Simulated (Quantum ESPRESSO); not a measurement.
# GaF (F-43m) in Quantum ESPRESSO: settings compared

Aim: see how the results for GaF move with the level of theory and the settings. Levels: PBE, PBEsol. Tasks: phonons.

All numbers are computed with Quantum ESPRESSO 7.5; they aren't measurements. Logs are shortened: lines on timing, memory, paths and dates and some standing lists are left out, and cuts for length are marked.

## 1. The structure

It takes space group F-43m (No. 216, cubic). The conventional cell has a = 5.154 Å, b = 5.154 Å, c = 5.154 Å, α = 90.00°, β = 90.00°, γ = 90.00°. Ga (site symmetry -43m) is surrounded by 4 F at 2.23 Å. F (site symmetry -43m) is surrounded by 4 Ga at 2.23 Å.

The cell was built by a generator and needn't be a form met in nature.

## 2. Phonons, PBE

The input, pw.in:

```
&CONTROL
  calculation = 'scf'
  prefix = 'pwscf'
  outdir = './tmp'
  pseudo_dir = './pseudo'
  tprnfor = .true.
  tstress = .true.
  disk_io = 'low'
/
&SYSTEM
  ibrav = 0
  nat = 2
  ntyp = 2
  ecutwfc = 56
  ecutrho = 448
  nbnd = 20
  occupations = 'smearing'
  smearing = 'fd'
  degauss = 0.00367493
/
&ELECTRONS
  conv_thr = 4d-10
  electron_maxstep = 120
  mixing_beta = 0.5
/
ATOMIC_SPECIES
Ga    69.7230 ga_pbe_v1.4.uspp.F.UPF
F     18.9984 f_pbe_v1.4.uspp.F.UPF
CELL_PARAMETERS angstrom
   0.0000000000    2.5769602800    2.5769602800
   2.5769602800    0.0000000000    2.5769602800
   2.5769602800    2.5769602800    0.0000000000
ATOMIC_POSITIONS crystal
Ga     0.2500000000    0.2500000000    0.2500000000
F      0.0000000000    0.0000000000    0.0000000000
K_POINTS automatic
4 4 4 1 1 1
```

The input, relax.in:

```
&CONTROL
  calculation = 'vc-relax'
  prefix = 'pwscf'
  outdir = './tmp'
  pseudo_dir = './pseudo'
  tprnfor = .true.
  tstress = .true.
  disk_io = 'low'
  nstep = 40
  forc_conv_thr = 0.0001
  etot_conv_thr = 1d-06
/
&SYSTEM
  ibrav = 0
  nat = 2
  ntyp = 2
  ecutwfc = 56
  ecutrho = 448
  nbnd = 20
  occupations = 'smearing'
  smearing = 'fd'
  degauss = 0.00367493
/
&ELECTRONS
  conv_thr = 4d-10
  electron_maxstep = 120
  mixing_beta = 0.5
/
&IONS
  ion_dynamics = 'bfgs'
/
&CELL
  cell_dynamics = 'bfgs'
  press = 0
  press_conv_thr = 0.2
/
ATOMIC_SPECIES
Ga    69.7230 ga_pbe_v1.4.uspp.F.UPF
F     18.9984 f_pbe_v1.4.uspp.F.UPF
CELL_PARAMETERS angstrom
   0.0000000000    2.5769602800    2.5769602800
   2.5769602800    0.0000000000    2.5769602800
   2.5769602800    2.5769602800    0.0000000000
ATOMIC_POSITIONS crystal
Ga     0.2500000000    0.2500000000    0.2500000000
F      0.0000000000    0.0000000000    0.0000000000
K_POINTS automatic
4 4 4 1 1 1
```

The input, scf2.in:

```
&CONTROL
  calculation = 'scf'
  prefix = 'pwscf'
  outdir = './tmp'
  pseudo_dir = './pseudo'
  tprnfor = .true.
  tstress = .true.
  disk_io = 'low'
/
&SYSTEM
  ibrav = 0
  nat = 2
  ntyp = 2
  ecutwfc = 56
  ecutrho = 448
  nbnd = 20
  occupations = 'fixed'
/
&ELECTRONS
  conv_thr = 1d-13
  electron_maxstep = 120
  mixing_beta = 0.5
  startingpot = 'file'
  startingwfc = 'file'
/
ATOMIC_SPECIES
Ga    69.7230 ga_pbe_v1.4.uspp.F.UPF
F     18.9984 f_pbe_v1.4.uspp.F.UPF
CELL_PARAMETERS angstrom
   0.0000000000    2.8345235668    2.8345235668
   2.8345235668    0.0000000000    2.8345235668
   2.8345235668    2.8345235668    0.0000000000
ATOMIC_POSITIONS crystal
Ga     0.2500000000    0.2500000000    0.2500000000
F      0.0000000000    0.0000000000    0.0000000000
K_POINTS automatic
4 4 4 1 1 1
```

The input, ph.in:

```
phonons of GaF
&INPUTPH
  prefix = 'pwscf'
  outdir = './tmp'
  tr2_ph = 1d-18
  fildyn = 'dyn'
  niter_ph = 90
  alpha_mix(1) = 0.7
  epsil = .true.
/
0.0000000000 0.0000000000 0.0000000000
```

The input, dynmat.in:

```
&INPUT
  fildyn = 'dyn'
  asr = 'crystal'
  lperm = .true.
  filout = 'dynmat.disp'
  fileig = 'dynmat.eig'
/
```

The input, dynmat_lo.in:

```
&INPUT
  fildyn = 'dyn'
  asr = 'crystal'
  filout = 'dynmat_lo.disp'
  fileig = 'dynmat_lo.eig'
  q(1) = 0
  q(2) = 0
  q(3) = 1
/
```

Potentials or basis: GBRV 1.5 PBE.

Run with:

```sh
$ OMP_NUM_THREADS=1 pw.x -in pw.in > pw.out
$ OMP_NUM_THREADS=1 pw.x -in relax.in > relax.out
$ OMP_NUM_THREADS=1 pw.x -in scf2.in > scf2.out
$ OMP_NUM_THREADS=1 ph.x -in ph.in > ph.out
$ OMP_NUM_THREADS=1 dynmat.x -in dynmat.in > dynmat.out
$ OMP_NUM_THREADS=1 dynmat.x -in dynmat_lo.in > dynmat_lo.out
```

pw.out:

```text
This program is part of the open-source Quantum ESPRESSO suite
     for quantum simulation of materials; please cite
[... 9 lines left out ...]
     --------------------
     sticks:   dense  smooth     PW     G-vecs:    dense   smooth      PW
     Sum        1483     745    223                37117    13107    2229

     Using Slab Decomposition

     bravais-lattice index     =            0
     lattice parameter (alat)  =       6.8869  a.u.
     unit-cell volume          =     230.9669 (a.u.)^3
     number of atoms/cell      =            2
     number of atomic types    =            2
     number of electrons       =        26.00
     number of Kohn-Sham states=           20
     kinetic-energy cutoff     =      56.0000  Ry
     charge density cutoff     =     448.0000  Ry
     scf convergence threshold =      4.0E-10
     mixing beta               =       0.5000
     number of iterations used =            8  plain     mixing
     Exchange-correlation=  SLA  PW   PBX  PBC
                           (   1   4   3   4   0   0   0)

     celldm(1)=   6.886865  celldm(2)=   0.000000  celldm(3)=   0.000000
     celldm(4)=   0.000000  celldm(5)=   0.000000  celldm(6)=   0.000000

     crystal axes: (cart. coord. in units of alat)
               a(1) = (   0.000000   0.707107   0.707107 )
               a(2) = (   0.707107   0.000000   0.707107 )
               a(3) = (   0.707107   0.707107   0.000000 )

     reciprocal axes: (cart. coord. in units 2 pi/alat)
               b(1) = ( -0.707107  0.707107  0.707107 )
               b(2) = (  0.707107 -0.707107  0.707107 )
               b(3) = (  0.707107  0.707107 -0.707107 )

     PseudoPot. # 1 for Ga read from file:
     ga_pbe_v1.4.uspp.F.UPF
     Pseudo is Ultrasoft + core correction, Zval = 19.0
     Generated by new atomic code, or converted to UPF format
     Using radial grid of  871 points,  6 beta functions with:
                l(1) =   0
                l(2) =   0
                l(3) =   1
                l(4) =   1
                l(5) =   2
                l(6) =   2
     Q(r) pseudized with  8 coefficients,  rinner =    1.250   1.250   1.250
                                                       1.250   1.250

     PseudoPot. # 2 for F  read from file:
     f_pbe_v1.4.uspp.F.UPF
     Pseudo is Ultrasoft, Zval =  7.0
     Generated by new atomic code, or converted to UPF format
     Using radial grid of  799 points,  4 beta functions with:
                l(1) =   0
                l(2) =   0
                l(3) =   1
                l(4) =   1
     Q(r) pseudized with  8 coefficients,  rinner =    0.950   0.950   0.950

     atomic species   valence    mass     pseudopotential
     Ga               19.00    69.72300     Ga( 1.00)
     F                 7.00    18.99840     F ( 1.00)

     24 Sym. Ops. (no inversion) found

   Cartesian axes

     site n.     atom                  positions (alat units)
         1        Ga     tau(   1) = (   0.3535534   0.3535534   0.3535534  )
         2        F      tau(   2) = (   0.0000000   0.0000000   0.0000000  )

     number of k points=    10  Fermi-Dirac smearing, width (Ry)=  0.0037
                       cart. coord. in units 2pi/alat
        k(    1) = (   0.0883883   0.0883883   0.0883883), wk =   0.0625000
        k(    2) = (   0.2651650   0.2651650  -0.0883883), wk =   0.1875000
        k(    3) = (  -0.2651650  -0.2651650   0.4419417), wk =   0.1875000
        k(    4) = (  -0.0883883  -0.0883883   0.2651650), wk =   0.1875000
        k(    5) = (   0.4419417   0.0883883   0.0883883), wk =   0.1875000
        k(    6) = (  -0.0883883  -0.4419417   0.6187184), wk =   0.3750000
        k(    7) = (   0.0883883  -0.2651650   0.4419417), wk =   0.3750000
        k(    8) = (  -0.6187184   0.0883883   0.0883883), wk =   0.1875000
        k(    9) = (   0.2651650   0.2651650   0.2651650), wk =   0.0625000
        k(   10) = (  -0.2651650  -0.2651650   0.7954951), wk =   0.1875000

     Dense  grid:    37117 G-vectors     FFT dimensions: (  48,  48,  48)

     Smooth grid:    13107 G-vectors     FFT dimensions: (  36,  36,  36)

     Check: negative core charge=   -0.000001

     Initial potential from superposition of free atoms

     starting charge      25.0000, renormalised to      26.0000
     Starting wfcs are   16 randomized atomic wfcs +    4 random wfcs

     Self-consistent Calculation

     iteration #  1     ecut=    56.00 Ry     beta= 0.50
     Davidson diagonalization with overlap
     ethr =  1.00E-02,  avg # of iterations =  4.9

     total energy              =    -462.51483930 Ry
     estimated scf accuracy    <       3.36556728 Ry

     iteration #  2     ecut=    56.00 Ry     beta= 0.50
     Davidson diagonalization with overlap
     ethr =  1.00E-02,  avg # of iterations =  2.0

     total energy              =    -463.88070697 Ry
     estimated scf accuracy    <       0.71415194 Ry

     iteration #  3     ecut=    56.00 Ry     beta= 0.50
     Davidson diagonalization with overlap
     ethr =  2.75E-03,  avg # of iterations =  2.0

     total energy              =    -463.97607057 Ry
     estimated scf accuracy    <       0.04948072 Ry

     iteration #  4     ecut=    56.00 Ry     beta= 0.50
     Davidson diagonalization with overlap
     ethr =  1.90E-04,  avg # of iterations =  1.4

     total energy              =    -463.97635638 Ry
     estimated scf accuracy    <       0.00811835 Ry

     iteration #  5     ecut=    56.00 Ry     beta= 0.50
     Davidson diagonalization with overlap
     ethr =  3.12E-05,  avg # of iterations =  2.4

     total energy              =    -463.97880356 Ry
     estimated scf accuracy    <       0.00113143 Ry

     iteration #  6     ecut=    56.00 Ry     beta= 0.50
     Davidson diagonalization with overlap
     ethr =  4.35E-06,  avg # of iterations =  2.8

     total energy              =    -463.97903942 Ry
     estimated scf accuracy    <       0.00000602 Ry

     iteration #  7     ecut=    56.00 Ry     beta= 0.50
     Davidson diagonalization with overlap
     ethr =  2.32E-08,  avg # of iterations =  4.8

     total energy              =    -463.97904708 Ry
     estimated scf accuracy    <       0.00000686 Ry

     iteration #  8     ecut=    56.00 Ry     beta= 0.50
     Davidson diagonalization with overlap
     ethr =  2.32E-08,  avg # of iterations =  2.0

     total energy              =    -463.97904854 Ry
     estimated scf accuracy    <       0.00000005 Ry

     iteration #  9     ecut=    56.00 Ry     beta= 0.50
     Davidson diagonalization with overlap
     ethr =  1.74E-10,  avg # of iterations =  2.7

     total energy              =    -463.97904856 Ry
     estimated scf accuracy    <          6.1E-09 Ry

     iteration # 10     ecut=    56.00 Ry     beta= 0.50
     Davidson diagonalization with overlap
     ethr =  2.34E-11,  avg # of iterations =  2.6

     End of self-consistent calculation

          k = 0.0884 0.0884 0.0884 (  1630 PWs)   bands (ev):

   -87.1785 -87.1785 -87.1785 -17.5715  -7.6045  -7.6045  -7.5949  -7.5198
    -7.5198   0.4358   1.2647   1.2647   2.5036  12.4632  13.5827  13.5827
    18.8802  20.2548  20.2548  20.3740

          k = 0.2652 0.2652-0.0884 (  1630 PWs)   bands (ev):

   -87.1785 -87.1785 -87.1785 -17.5067  -7.5836  -7.5835  -7.5302  -7.5217
    -7.5025  -0.5487   0.9052   1.1627   4.3673  10.1827  12.5248  13.7123
    18.5058  19.0304  20.2227  22.4668

          k =-0.2652-0.2652 0.4419 (  1633 PWs)   bands (ev):

   -87.1785 -87.1785 -87.1785 -17.4688  -7.5826  -7.5743  -7.5144  -7.5025
    -7.4663  -0.9469   0.8519   1.0006   5.5146   8.7650  12.5057  13.3709
    17.6161  19.7007  20.2926  22.5843

          k =-0.0884-0.0884 0.2652 (  1631 PWs)   bands (ev):

   -87.1785 -87.1785 -87.1785 -17.5337  -7.5905  -7.5840  -7.5635  -7.5254
    -7.5121  -0.1927   1.0982   1.1087   3.6557  11.0978  13.2741  13.3601
    17.2840  20.0182  21.4317  22.0000

          k = 0.4419 0.0884 0.0884 (  1639 PWs)   bands (ev):

   -87.1785 -87.1785 -87.1785 -17.4807  -7.5688  -7.5523  -7.5464  -7.5037
    -7.5027  -0.6120   0.7910   0.8635   5.1159   9.6487  12.5544  13.2073
    15.3960  20.0730  22.9196  23.7730

          k =-0.0884-0.4419 0.6187 (  1636 PWs)   bands (ev):

   -87.1785 -87.1785 -87.1785 -17.4434  -7.5677  -7.5499  -7.5217  -7.5071
    -7.4452  -0.7040   0.3610   0.6998   6.6089   8.8872  11.0349  12.5682
    16.3136  20.9114  21.4431  24.5457

          k = 0.0884-0.2652 0.4419 (  1634 PWs)   bands (ev):

   -87.1785 -87.1785 -87.1785 -17.4693  -7.5759  -7.5635  -7.5278  -7.5081
    -7.4700  -0.7383   0.6093   0.9519   5.5431   9.4092  11.6214  13.2535
    17.0870  20.1252  21.1485  23.3713

          k =-0.6187 0.0884 0.0884 (  1644 PWs)   bands (ev):

   -87.1785 -87.1785 -87.1785 -17.4437  -7.5689  -7.5335  -7.5260  -7.4990
    -7.4703  -0.7726   0.5410   0.6982   6.5037   8.3005  12.1265  13.1746
    14.4876  19.3871  24.2587  25.6315

          k = 0.2652 0.2652 0.2652 (  1634 PWs)   bands (ev):

   -87.1785 -87.1785 -87.1785 -17.4907  -7.5856  -7.5856  -7.5081  -7.5081
    -7.4987  -0.8576   1.0982   1.0982   4.7300   9.2200  13.4863  13.4863
    17.7756  19.6631  19.6631  21.8196

          k =-0.2652-0.2652 0.7955 (  1637 PWs)   bands (ev):

   -87.1785 -87.1785 -87.1785 -17.4539  -7.5775  -7.5534  -7.5215  -7.5112
    -7.4474  -0.7655   0.3802   0.9275   6.1696   9.1107  10.8869  13.3982
    16.7379  20.6519  21.3490  23.6447

     the Fermi energy is     7.4734 ev

!    total energy              =    -463.97904856 Ry
     estimated scf accuracy    <          3.3E-11 Ry
     smearing contrib. (-TS)   =      -0.00000000 Ry
     internal energy E=F+TS    =    -463.97904856 Ry

     The total energy is F=E-TS. E is the sum of the following terms:
     one-electron contribution =    -402.55824597 Ry
     hartree contribution      =     211.33136632 Ry
     xc contribution           =     -57.84290477 Ry
     ewald contribution        =    -214.90926414 Ry

     convergence has been achieved in  10 iterations

     Forces acting on atoms (cartesian axes, Ry/au):

     atom    1 type  1   force =    -0.00000000    0.00000000   -0.00000000
     atom    2 type  2   force =     0.00000000   -0.00000000    0.00000000

     Total force =     0.000000     Total SCF correction =     0.000000

     Computing stress (Cartesian axis) and pressure

          total   stress  (Ry/bohr**3)                   (kbar)     P=      143.22
   0.00097357  -0.00000000  -0.00000000          143.22       -0.00       -0.00
  -0.00000000   0.00097357  -0.00000000           -0.00      143.22       -0.00
  -0.00000000  -0.00000000   0.00097357           -0.00       -0.00      143.22

=------------------------------------------------------------------------------=
   JOB DONE.
=------------------------------------------------------------------------------=
```

Wall time 5.5 min (1 thread of Arm Neoverse V2, shared host); peak memory 0.23 GiB.

Results:

```
Free energy                                             : -6313.1714 eV
Relaxed volume                                          : 22.77 Å³/atom
Relaxed cell                                            : a = 4.009 Å, b = 4.009 Å, c = 4.009 Å, α = 60.00°, β = 60.00°, γ = 60.00°
Space group after relaxing (to 0.05 Å)                  : F-43m (No. 216)
Pressure after relaxing                                 : 0.3 GPa
Electronic dielectric tensor (diagonal)                 : 3.93
Born charges (mean of the diagonal)                     : Ga +1.51; F -1.50 e
Highest phonon frequency at Γ, LO-TO splitting left out : 70 cm⁻¹
Static dielectric tensor (diagonal)                     : 37.72
```

The path:
```csv
step,energy change (eV),largest force (eV/Å),pressure (GPa),volume (Å³)
1,0.0000,0.0000,14.32,34.23
2,-0.1875,0.0000,9.39,36.79
3,-0.3197,0.0000,5.16,39.75
4,-0.3986,0.0000,1.02,44.06
5,-0.4031,0.0000,0.17,45.28
6,-0.4032,0.0000,0.01,45.53
7,-0.4032,0.0000,0.00,45.55
```

Final structure:
```yaml
crystal:
  lattice:
    - [0.00000, 2.83452, 2.83452]
    - [2.83452, 0.00000, 2.83452]
    - [2.83452, 2.83452, 0.00000]
  atoms:
    - { symbol: Ga, position: [0.25000, 0.25000, 0.25000] }
    - { symbol: F, position: [0.00000, 0.00000, 0.00000] }
```

Levels at points of the mesh, in eV from the valence-band top:
```csv
k point,band 9,band 10,band 11,band 12,band 13,band 14,band 15,band 16,band 17,band 18
"(0.12, 0.12, 0.12)",-13.30,-4.23,-3.21,-3.21,-2.67,5.80,6.70,6.70,10.95,13.21
```

Phonon frequencies in cm⁻¹ (negative: imaginary):
| q point | frequencies |
| --- | --- |
| (0.000, 0.000, 0.000) | -2 -2 -2 70 70 70 |

Electronic dielectric tensor:
```
3.93 0.00 0.00
0.00 3.93 0.00
0.00 0.00 3.93
```

Born effective charge tensors (e):
atom 1, Ga
```
1.51 0.00 0.00
0.00 1.51 0.00
0.00 0.00 1.51
```
atom 2, F
```
-1.50  0.00  0.00
 0.00 -1.50  0.00
 0.00  0.00 -1.50
```

Optical modes at Γ, degenerate ones joined, polar ones without the macroscopic field:
| cm⁻¹ | components | symmetry | active in | IR intensity, summed ((D/Å)²/amu) |
| --- | --- | --- | --- | --- |
| 70 | 3 | T2 | IR and Raman | 10.48 |

Zone-centre frequencies without and with the macroscopic field along z (cm⁻¹):
```
                optical modes in rising order
       without                       70 70 70
with the field                      70 70 216
```

Static dielectric tensor, electrons and zone-centre modes:
```
37.72  0.00  0.00
 0.00 37.72  0.00
 0.00  0.00 37.72
```

Caveat: the volume moved by over 15 % at a fixed basis, so the end points are rough.

(Part 1 of 2 ends here.)
